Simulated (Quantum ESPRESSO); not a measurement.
# RuAl(110), stepped through the number of layers, part 4 of 7

What law, if any, do the results for RuAl(110) follow against the number of layers?

Quantum ESPRESSO 7.5; plane-wave DFT, PBE, GBRV ultrasoft pseudopotentials.

So far. Step 2 (Variable-cell relaxation of the reference):  The last row is no step: it is a fresh SCF in the final cell with a new plane-wave basis, -0 meV from the row before. Step 4 (Relaxation with pw.x, 3 layers): The relaxation lowers the energy by 2 meV an atom.

The structure was built from a prototype and need not be the compound's stable phase.

### 5. Ground state, 3 layers

A run under open boundaries on these atoms gives the vacuum levels.

m0.esm.in reads:

```
&control
  prefix = 'm0.esm'
  outdir = './out'
  pseudo_dir = './pseudo'
  calculation = 'scf'
  tprnfor = .true.
/
&system
  ibrav = 0
  nat = 6
  ntyp = 2
  ecutwfc = 40
  ecutrho = 200
  occupations = 'smearing'
  smearing = 'mv'
  degauss = 0.02
  assume_isolated = 'esm'
  esm_bc = 'bc1'
/
&electrons
  conv_thr = 1e-08
  mixing_beta = 0.25
  electron_maxstep = 160
  mixing_mode = 'local-TF'
  mixing_ndim = 12
/
ATOMIC_SPECIES
  Ru  101.0700  ru_pbe_v1.2.uspp.F.UPF
  Al  26.9815  al_pbe_v1.uspp.F.UPF
CELL_PARAMETERS angstrom
  3.00399312500000 0.00000000000000 0.00000000000000
  0.00000000000000 4.24681442200000 0.00000000000000
  0.00000000000000 0.00000000000000 20.31611891022490
ATOMIC_POSITIONS crystal
  Ru  0.000000000000 0.000000000000 -0.102616817100
  Al  0.500000000000 0.500000000000 -0.103503497300
  Ru  0.000000000000 0.500000000000 0.000000000000
  Al  0.500000000000 0.000000000000 0.000000000000
  Ru  0.000000000000 0.000000000000 0.102616817100
  Al  0.500000000000 0.500000000000 0.103503497300
K_POINTS automatic
  12 8 1 0 0 0
```

Started as:

```sh
$ OMP_NUM_THREADS=1 mpirun -n 8 pw.x -nk 4 -in m0.esm.in > m0.esm.out
```

The program printed:

```text
[banner, memory and clock lines left out]
Program PWSCF v.7.5 starts
[citation notice left out]

[...]
Message from routine setup:
[...]
bravais-lattice index     =            0
     lattice parameter (alat)  =       5.6767  a.u.
     unit-cell volume          =    1749.0393 (a.u.)^3
     number of atoms/cell      =            6
     number of atomic types    =            2
     number of electrons       =        57.00
     number of Kohn-Sham states=           35
     kinetic-energy cutoff     =      40.0000  Ry
     charge density cutoff     =     200.0000  Ry
     scf convergence threshold =      1.0E-08
     mixing beta               =       0.2500
     number of iterations used =           12  local-TF  mixing
     Exchange-correlation= SLA  PW   PBE  PBE
                           (   1   4   3   4   0   0   0)

     Effective Screening Medium Method
     Boundary Conditions: Vacuum-Slab-Vacuum
     total charge in unit cell        =   0.0000
     grid points for fit at edges     =        4

[...]
PseudoPot. # 1 for Ru read from file:
     ./pseudo/ru_pbe_v1.2.uspp.F.UPF
     Pseudo is Ultrasoft + core correction, Zval = 16.0
     Generated by new atomic code, or converted to UPF format
     Using radial grid of  967 points,  6 beta functions with:
                l(1) =   0
                l(2) =   0
                l(3) =   1
                l(4) =   1
                l(5) =   2
                l(6) =   2
     Q(r) pseudized with  8 coefficients,  rinner =    1.300   1.300   1.300
                                                       1.300   1.300

     PseudoPot. # 2 for Al read from file:
     ./pseudo/al_pbe_v1.uspp.F.UPF
     Pseudo is Ultrasoft + core correction, Zval =  3.0
     Generated by new atomic code, or converted to UPF format
     Using radial grid of  893 points,  3 beta functions with:
                l(1) =   0
                l(2) =   1
                l(3) =   2
     Q(r) pseudized with  8 coefficients,  rinner =    0.900   0.900   0.900
                                                       0.900   0.900

     atomic species   valence    mass     pseudopotential
     Ru               16.00   101.07000     Ru( 1.00)
     Al                3.00    26.98150     Al( 1.00)

      8 Sym. Ops., with inversion, found

[...]
number of k points=    35  Marzari-Vanderbilt smearing, width (Ry)=  0.0200
[...]
Dense  grid:    83477 G-vectors     FFT dimensions: (  25,  40, 180)

     Smooth grid:    59797 G-vectors     FFT dimensions: (  24,  36, 160)

     Initial potential from superposition of free atoms

     starting charge      53.9926, renormalised to      57.0000

     negative rho (up, down):  2.367E-01 0.000E+00
     Starting wfcs are   51 randomized atomic wfcs

     per-process dynamical memory:    55.6 Mb

     Self-consistent Calculation

     iteration #  1     ecut=    40.00 Ry     beta= 0.25
     Davidson diagonalization with overlap
     ethr =  1.00E-02,  avg # of iterations =  4.9

     negative rho (up, down):  2.305E-01 0.000E+00

     total energy              =    -603.29144314 Ry
     estimated scf accuracy    <       6.57836401 Ry

     iteration #  2     ecut=    40.00 Ry     beta= 0.25
[...]
negative rho (up, down):  2.367E-01 0.000E+00

[...]
total energy              =    -601.17173863 Ry
     estimated scf accuracy    <       4.11687626 Ry

     iteration #  3     ecut=    40.00 Ry     beta= 0.25
[...]
negative rho (up, down):  2.306E-01 0.000E+00

[...]
total energy              =    -602.43799718 Ry
     estimated scf accuracy    <       1.45111979 Ry

     iteration #  4     ecut=    40.00 Ry     beta= 0.25
[...]
negative rho (up, down):  2.322E-01 0.000E+00

[...]
total energy              =    -602.82376320 Ry
     estimated scf accuracy    <       0.07872097 Ry

     iteration #  5     ecut=    40.00 Ry     beta= 0.25
[...]
negative rho (up, down):  2.344E-01 0.000E+00

[...]
total energy              =    -603.01781387 Ry
     estimated scf accuracy    <       0.19720058 Ry

     iteration #  6     ecut=    40.00 Ry     beta= 0.25
[...]
negative rho (up, down):  2.365E-01 0.000E+00

[...]
total energy              =    -602.88183089 Ry
     estimated scf accuracy    <       0.40175517 Ry

[...]
iteration # 23     ecut=    40.00 Ry     beta= 0.25
[...]
negative rho (up, down):  2.305E-01 0.000E+00

[...]
total energy              =    -602.91712201 Ry
     estimated scf accuracy    <       0.00000053 Ry

     iteration # 24     ecut=    40.00 Ry     beta= 0.25
[...]
negative rho (up, down):  2.305E-01 0.000E+00

[...]
total energy              =    -602.91711905 Ry
     estimated scf accuracy    <       0.00000013 Ry

     iteration # 25     ecut=    40.00 Ry     beta= 0.25
[...]
negative rho (up, down):  2.305E-01 0.000E+00

[...]
total energy              =    -602.91712114 Ry
     estimated scf accuracy    <       0.00000011 Ry

     iteration # 26     ecut=    40.00 Ry     beta= 0.25
[...]
negative rho (up, down):  2.305E-01 0.000E+00

[...]
End of self-consistent calculation

          k = 0.0000 0.0000 0.0000 (  7411 PWs)   bands (ev):

   -76.6486 -76.4594 -76.4587 -46.7433 -46.7111 -46.5741 -46.5066 -46.4825
   -46.4584 -46.4413 -46.4192 -46.4182 -13.6552 -11.7717 -10.5604  -8.2210
    -7.9627  -7.6694  -7.6572  -7.0165  -6.0173  -5.8295  -5.7370  -5.7210
    -5.2959  -5.0810  -5.0330  -4.8852  -4.7827  -4.6803  -4.5645  -4.3841
    -1.6915  -0.5007  -0.1809

          k = 0.0000 0.0884 0.0000 (  7450 PWs)   bands (ev):

   -76.6485 -76.4594 -76.4588 -46.7456 -46.7120 -46.5739 -46.5033 -46.4881
   -46.4525 -46.4434 -46.4192 -46.4183 -13.5105 -11.6322 -10.4623  -8.3919
    -8.0965  -7.7998  -7.5841  -6.9525  -6.0969  -5.8399  -5.7923  -5.7818
    -5.5666  -5.0738  -5.0499  -4.9932  -4.6242  -4.5472  -4.5028  -4.4886
    -2.1114  -0.5368  -0.3169

[...]
the Fermi energy is    -4.7201 ev

!    total energy              =    -602.91712164 Ry
     estimated scf accuracy    <          8.9E-09 Ry
     smearing contrib. (-TS)   =       0.00430552 Ry
     internal energy E=F+TS    =    -602.92142715 Ry

     The total energy is F=E-TS. E is the sum of the following terms:
     one-electron contribution =    3210.19034721 Ry
     hartree contribution      =   -1616.96573358 Ry
     xc contribution           =     -90.84381213 Ry
     ewald contribution        =   -2105.30222865 Ry

     convergence has been achieved in  26 iterations

     negative rho (up, down):  2.305E-01 0.000E+00

     Forces acting on atoms (cartesian axes, Ry/au):

     atom    1 type  1   force =     0.00000000    0.00000000   -0.00031649
     atom    2 type  2   force =     0.00000000    0.00000000    0.00075602
     atom    3 type  1   force =     0.00000000    0.00000000    0.00000000
     atom    4 type  2   force =     0.00000000    0.00000000    0.00000000
     atom    5 type  1   force =     0.00000000    0.00000000    0.00031649
     atom    6 type  2   force =     0.00000000    0.00000000   -0.00075602

     Total force =     0.001159     Total SCF correction =     0.000556
     SCF correction compared to forces is large: reduce conv_thr to get better values

[...]
```

Run time: 65 s. Hardware: 8 MPI ranks of Arm Neoverse V2, shared host; peak memory 0.96 GiB.

This step gave:

```
Fermi energy                                                   : -4.720 eV
vacuum line at the lower end of the cell, over the Fermi level : 4.720 eV
vacuum line at the upper end of the cell, over the Fermi level : 4.720 eV
```

Electrostatic potential energy of an electron; zero at the Fermi level. The potential energy, planar mean by z:

| z (Å) | potential energy, planar mean (eV) |
| --- | --- |
| -10.0 | 4.72 |
| -9.5 | 4.72 |
| -9.0 | 4.72 |
| -8.5 | 4.72 |
| -8.0 | 4.72 |
| -7.5 | 4.72 |
| -7.0 | 4.72 |
| -6.5 | 4.72 |
| -6.0 | 4.72 |
| -5.5 | 4.71 |
| -5.0 | 4.68 |
| -4.5 | 4.59 |
| -4.0 | 4.25 |
| -3.5 | 3.08 |
| -3.0 | -1.01 |
| -2.5 | -16.1 |
| -2.0 | -29.9 |
| -1.5 | -8.35 |
| -1.0 | -1.61 |
| -0.5 | -12.0 |
| 0.0 | -31.3 |
| 0.5 | -12.0 |
| 1.0 | -1.61 |
| 1.5 | -8.35 |
| 2.0 | -29.9 |
| 2.5 | -16.1 |
| 3.0 | -1.01 |
| 3.5 | 3.08 |
| 4.0 | 4.25 |
| 4.5 | 4.59 |
| 5.0 | 4.68 |
| 5.5 | 4.71 |
| 6.0 | 4.72 |
| 6.5 | 4.72 |
| 7.0 | 4.72 |
| 7.5 | 4.72 |
| 8.0 | 4.72 |
| 8.5 | 4.72 |
| 9.0 | 4.72 |
| 9.5 | 4.72 |
| 10.0 | 4.72 |

The vacuum levels are read from the outermost 0.7 Å of the cell on either side.

Inside the slab this potential holds the local part of the pseudopotentials, which can be repulsive at the nuclei; only its value in the vacuum has a meaning of its own.

### 6. Relaxation with pw.x, 4 layers

System of this step: RuAl(110), 4 layers. The cell holds 8 atoms: 4 Ru and 4 Al. Cell: a = 3.004 Å, b = 4.247 Å, c = 22.440 Å, α = 90.0°, β = 90.0°, γ = 90.0°. It derives from RuAl. Vacuum lies along c.

m1.relax.in reads:

```
&control
  prefix = 'm1.relax'
  outdir = './out'
  pseudo_dir = './pseudo'
  nstep = 40
  forc_conv_thr = 0.001
  calculation = 'relax'
/
&system
  ibrav = 0
  nat = 8
  ntyp = 2
  ecutwfc = 40
  ecutrho = 200
  occupations = 'smearing'
  smearing = 'mv'
  degauss = 0.02
/
&electrons
  conv_thr = 1e-08
  mixing_beta = 0.4
  electron_maxstep = 120
  mixing_mode = 'local-TF'
/
&ions
/
ATOMIC_SPECIES
  Ru  101.0700  ru_pbe_v1.2.uspp.F.UPF
  Al  26.9815  al_pbe_v1.uspp.F.UPF
CELL_PARAMETERS angstrom
  3.00399312500000 0.00000000000000 0.00000000000000
  0.00000000000000 4.24681442200000 0.00000000000000
  0.00000000000000 0.00000000000000 22.43952612122490
ATOMIC_POSITIONS crystal
  Ru  0.000000000000 0.000000000000 0.358058017835
  Al  0.500000000000 0.500000000000 0.358058017835
  Ru  0.000000000000 0.500000000000 0.452686005945
  Al  0.500000000000 0.000000000000 0.452686005945
  Ru  0.000000000000 0.000000000000 0.547313994055
  Al  0.500000000000 0.500000000000 0.547313994055
  Ru  0.000000000000 0.500000000000 0.641941982165
  Al  0.500000000000 0.000000000000 0.641941982165
K_POINTS automatic
  12 8 1 0 0 0
```

Started as:

```sh
$ OMP_NUM_THREADS=1 mpirun -n 8 pw.x -nk 4 -in m1.relax.in > m1.relax.out
```

The program printed:

```text
[banner, memory and clock lines left out]
Program PWSCF v.7.5 starts
[...]
Message from routine setup:
[...]
number of electrons       =        76.00
     number of Kohn-Sham states=           46
     kinetic-energy cutoff     =      40.0000  Ry
     charge density cutoff     =     200.0000  Ry
[...]
number of k points=    35  Marzari-Vanderbilt smearing, width (Ry)=  0.0200
[...]
Dense  grid:    92227 G-vectors     FFT dimensions: (  25,  40, 192)
[...]
negative rho (up, down):  3.116E-01 0.000E+00
     Starting wfcs are   68 randomized atomic wfcs
[...]
negative rho (up, down):  2.980E-01 0.000E+00
[...]
estimated scf accuracy    <       9.65929467 Ry
[...]
negative rho (up, down):  2.925E-01 0.000E+00
[...]
estimated scf accuracy    <       2.45842945 Ry
[...]
negative rho (up, down):  2.951E-01 0.000E+00
[...]
estimated scf accuracy    <       0.26137461 Ry
[...]
negative rho (up, down):  3.040E-01 0.000E+00
[...]
estimated scf accuracy    <       0.09675105 Ry
[...]
negative rho (up, down):  3.041E-01 0.000E+00
[...]
estimated scf accuracy    <       0.03514767 Ry
[...]
negative rho (up, down):  3.049E-01 0.000E+00
[...]
estimated scf accuracy    <       0.00133749 Ry
[...]
negative rho (up, down):  3.045E-01 0.000E+00
[...]
estimated scf accuracy    <       0.00142218 Ry
[...]
negative rho (up, down):  3.034E-01 0.000E+00
[...]
estimated scf accuracy    <       0.00046905 Ry
[...]
negative rho (up, down):  3.029E-01 0.000E+00
[...]
estimated scf accuracy    <       0.00034373 Ry
[...]
negative rho (up, down):  3.028E-01 0.000E+00
[...]
estimated scf accuracy    <       0.00019531 Ry
[...]
negative rho (up, down):  3.036E-01 0.000E+00
[...]
estimated scf accuracy    <       0.00010049 Ry
[...]
negative rho (up, down):  3.036E-01 0.000E+00
[...]
estimated scf accuracy    <       0.00000619 Ry
[...]
negative rho (up, down):  3.035E-01 0.000E+00
[...]
estimated scf accuracy    <       0.00000327 Ry
[...]
negative rho (up, down):  3.035E-01 0.000E+00
[...]
estimated scf accuracy    <       0.00000006 Ry
[...]
negative rho (up, down):  3.035E-01 0.000E+00
[...]
estimated scf accuracy    <       0.00000002 Ry
[...]
negative rho (up, down):  3.035E-01 0.000E+00
[...]
the Fermi energy is     3.2283 ev
!    total energy              =    -803.97598087 Ry
     estimated scf accuracy    <          1.1E-09 Ry
     smearing contrib. (-TS)   =       0.00438156 Ry
     internal energy E=F+TS    =    -803.98036243 Ry
[...]
one-electron contribution =   -4733.90257443 Ry
     hartree contribution      =    2373.28080787 Ry
     xc contribution           =    -121.21609522 Ry
     ewald contribution        =    1677.85749934 Ry
     convergence has been achieved in  16 iterations
     negative rho (up, down):  3.035E-01 0.000E+00
[...]
Total force =     0.010191     Total SCF correction =     0.000037
[...]
negative rho (up, down):  3.046E-01 0.000E+00
[...]
negative rho (up, down):  3.046E-01 0.000E+00
[...]
estimated scf accuracy    <       0.00225681 Ry
[...]
negative rho (up, down):  3.046E-01 0.000E+00
[...]
estimated scf accuracy    <       0.00018642 Ry
[...]
negative rho (up, down):  3.046E-01 0.000E+00
[...]
estimated scf accuracy    <       0.00019837 Ry
[...]
negative rho (up, down):  3.046E-01 0.000E+00
[...]
estimated scf accuracy    <       0.00000490 Ry
[...]
negative rho (up, down):  3.046E-01 0.000E+00
[...]
estimated scf accuracy    <       0.00000197 Ry
[...]
negative rho (up, down):  3.046E-01 0.000E+00
[...]
estimated scf accuracy    <       0.00000109 Ry
[...]
negative rho (up, down):  3.046E-01 0.000E+00
[...]
estimated scf accuracy    <       0.00000024 Ry
[...]
negative rho (up, down):  3.047E-01 0.000E+00
[...]
estimated scf accuracy    <       0.00000024 Ry
[...]
negative rho (up, down):  3.047E-01 0.000E+00
[...]
estimated scf accuracy    <       0.00000001 Ry
[...]
negative rho (up, down):  3.047E-01 0.000E+00
[...]
the Fermi energy is     3.2287 ev
!    total energy              =    -803.97607794 Ry
     estimated scf accuracy    <          1.6E-09 Ry
     smearing contrib. (-TS)   =       0.00435156 Ry
     internal energy E=F+TS    =    -803.98042950 Ry
[...]
one-electron contribution =   -4738.33459698 Ry
     hartree contribution      =    2375.49639222 Ry
     xc contribution           =    -121.21884381 Ry
     ewald contribution        =    1680.07661907 Ry
     convergence has been achieved in  10 iterations
     negative rho (up, down):  3.047E-01 0.000E+00
[...]
Total force =     0.008909     Total SCF correction =     0.000106
[...]
WARNING: bfgs curvature condition failed, Theta= 0.920
[...]
negative rho (up, down):  3.056E-01 0.000E+00
[...]
negative rho (up, down):  3.056E-01 0.000E+00
[...]
estimated scf accuracy    <       0.00245840 Ry
[...]
negative rho (up, down):  3.056E-01 0.000E+00
[...]
estimated scf accuracy    <       0.00020990 Ry
[...]
negative rho (up, down):  3.056E-01 0.000E+00
[...]
estimated scf accuracy    <       0.00022096 Ry
[...]
negative rho (up, down):  3.056E-01 0.000E+00
[...]
estimated scf accuracy    <       0.00000604 Ry
[...]
negative rho (up, down):  3.056E-01 0.000E+00
[...]
estimated scf accuracy    <       0.00000211 Ry
[...]
negative rho (up, down):  3.056E-01 0.000E+00
[...]
estimated scf accuracy    <       0.00000096 Ry
[...]
negative rho (up, down):  3.056E-01 0.000E+00
[...]
estimated scf accuracy    <       0.00000020 Ry
[...]
negative rho (up, down):  3.057E-01 0.000E+00
[...]
estimated scf accuracy    <       0.00000016 Ry
[...]
negative rho (up, down):  3.057E-01 0.000E+00
[...]
estimated scf accuracy    <          7.6E-09 Ry
[...]
negative rho (up, down):  3.057E-01 0.000E+00
[...]
estimated scf accuracy    <          3.1E-09 Ry
[...]
negative rho (up, down):  3.057E-01 0.000E+00
[...]
estimated scf accuracy    <          3.6E-10 Ry
[...]
negative rho (up, down):  3.057E-01 0.000E+00
[...]
estimated scf accuracy    <          2.8E-10 Ry
[...]
negative rho (up, down):  3.057E-01 0.000E+00
[...]
the Fermi energy is     3.2292 ev
!    total energy              =    -803.97616693 Ry
     estimated scf accuracy    <          1.5E-11 Ry
     smearing contrib. (-TS)   =       0.00431795 Ry
     internal energy E=F+TS    =    -803.98048488 Ry
[...]
one-electron contribution =   -4743.11552730 Ry
     hartree contribution      =    2377.88772032 Ry
     xc contribution           =    -121.22217745 Ry
     ewald contribution        =    1682.46949955 Ry
     convergence has been achieved in  13 iterations
     negative rho (up, down):  3.057E-01 0.000E+00
[...]
Total force =     0.007653     Total SCF correction =     0.000019
[...]
negative rho (up, down):  3.065E-01 0.000E+00
[...]
negative rho (up, down):  3.065E-01 0.000E+00
[...]
estimated scf accuracy    <       0.00514345 Ry
[...]
negative rho (up, down):  3.065E-01 0.000E+00
[...]
estimated scf accuracy    <       0.00043652 Ry
[...]
negative rho (up, down):  3.065E-01 0.000E+00
[...]
estimated scf accuracy    <       0.00043025 Ry
[...]
negative rho (up, down):  3.065E-01 0.000E+00
[...]
estimated scf accuracy    <       0.00000955 Ry
[...]
negative rho (up, down):  3.065E-01 0.000E+00
[...]
estimated scf accuracy    <       0.00000443 Ry
[...]
negative rho (up, down):  3.065E-01 0.000E+00
[...]
estimated scf accuracy    <       0.00000180 Ry
[...]
negative rho (up, down):  3.065E-01 0.000E+00
[...]
estimated scf accuracy    <       0.00000055 Ry
[...]
negative rho (up, down):  3.065E-01 0.000E+00
[...]
estimated scf accuracy    <       0.00000029 Ry
[...]
negative rho (up, down):  3.066E-01 0.000E+00
[...]
estimated scf accuracy    <       0.00000002 Ry
[...]
negative rho (up, down):  3.066E-01 0.000E+00
[...]
estimated scf accuracy    <       0.00000002 Ry
[...]
negative rho (up, down):  3.066E-01 0.000E+00
[...]
estimated scf accuracy    <          1.1E-09 Ry
[...]
negative rho (up, down):  3.066E-01 0.000E+00
[...]
the Fermi energy is     3.2299 ev
!    total energy              =    -803.97627394 Ry
     estimated scf accuracy    <          3.9E-11 Ry
     smearing contrib. (-TS)   =       0.00426642 Ry
     internal energy E=F+TS    =    -803.98054036 Ry
[...]
one-electron contribution =   -4750.17049110 Ry
     hartree contribution      =    2381.41559543 Ry
     xc contribution           =    -121.22733525 Ry
     ewald contribution        =    1686.00169057 Ry
     convergence has been achieved in  12 iterations
     negative rho (up, down):  3.066E-01 0.000E+00
[...]
Total force =     0.006027     Total SCF correction =     0.000010
[...]
negative rho (up, down):  3.090E-01 0.000E+00
[...]
negative rho (up, down):  3.090E-01 0.000E+00
[...]
estimated scf accuracy    <       0.01079023 Ry
[...]
negative rho (up, down):  3.089E-01 0.000E+00
[...]
estimated scf accuracy    <       0.00092592 Ry
[...]
negative rho (up, down):  3.089E-01 0.000E+00
[...]
estimated scf accuracy    <       0.00097264 Ry
[...]
negative rho (up, down):  3.089E-01 0.000E+00
[...]
estimated scf accuracy    <       0.00002054 Ry
[...]
negative rho (up, down):  3.089E-01 0.000E+00
[...]
estimated scf accuracy    <       0.00000988 Ry
[...]
negative rho (up, down):  3.089E-01 0.000E+00
[...]
estimated scf accuracy    <       0.00000397 Ry
[...]
negative rho (up, down):  3.090E-01 0.000E+00
[...]
estimated scf accuracy    <       0.00000127 Ry
[...]
negative rho (up, down):  3.090E-01 0.000E+00
[...]
estimated scf accuracy    <       0.00000072 Ry
[...]
negative rho (up, down):  3.091E-01 0.000E+00
[...]
estimated scf accuracy    <       0.00000005 Ry
[...]
negative rho (up, down):  3.091E-01 0.000E+00
[...]
estimated scf accuracy    <       0.00000004 Ry
[...]
negative rho (up, down):  3.091E-01 0.000E+00
[...]
estimated scf accuracy    <          2.7E-09 Ry
[...]
negative rho (up, down):  3.091E-01 0.000E+00
[...]
estimated scf accuracy    <          1.8E-10 Ry
[...]
negative rho (up, down):  3.091E-01 0.000E+00
[...]
```

Elapsed: 4.7 min, on 8 MPI ranks; peak memory 1.1 GiB.

Step by step:

| step | energy less that of the first step (eV) | largest force (eV/Å) |
| --- | --- | --- |
| 1 | 0.0000 | 0.1461 |
| 2 | -0.0013 | 0.1334 |
| 3 | -0.0025 | 0.1181 |
| 4 | -0.0040 | 0.0939 |
| 5 | -0.0055 | 0.0569 |
| 6 | -0.0065 | 0.0398 |
| 7 | -0.0066 | 0.0326 |
| 8 | -0.0067 | 0.0210 |

The atoms that moved most (Å):

| atom | dx | dy | dz | length |
| --- | --- | --- | --- | --- |
| Ru1 | 0.000 | 0.000 | 0.031 | 0.031 |
| Ru7 | 0.000 | 0.000 | -0.031 | 0.031 |
| Al6 | 0.000 | 0.000 | -0.012 | 0.012 |
| Al4 | 0.000 | 0.000 | 0.012 | 0.012 |
| Al8 | 0.000 | 0.000 | -0.012 | 0.012 |
| Al2 | 0.000 | 0.000 | 0.012 | 0.012 |
| Ru3 | 0.000 | 0.000 | 0.012 | 0.012 |
| Ru5 | 0.000 | 0.000 | -0.012 | 0.012 |

This step gave:

| Quantity | Value |
| --- | --- |
| free energy | -10938.6572 eV |
| Fermi energy | 3.233 eV |

(Part 4 of 7 ends here.)

[Logs are printed without paths, hosts, clocks, repeated set-up lines and the standing remarks that a program may print on its own settings, such as how far it seeks lower states.]

[Hosts, paths, dates, database ids (printed as entryN), source tags and the programs' standing remarks are cut or masked in the printed files.]

[Maps of the electrostatic potential energy from the unnamed code leave out the sawtooth potential of an applied field or a dipole correction, so their vacuum need not be flat; planar profiles and work functions include it.]
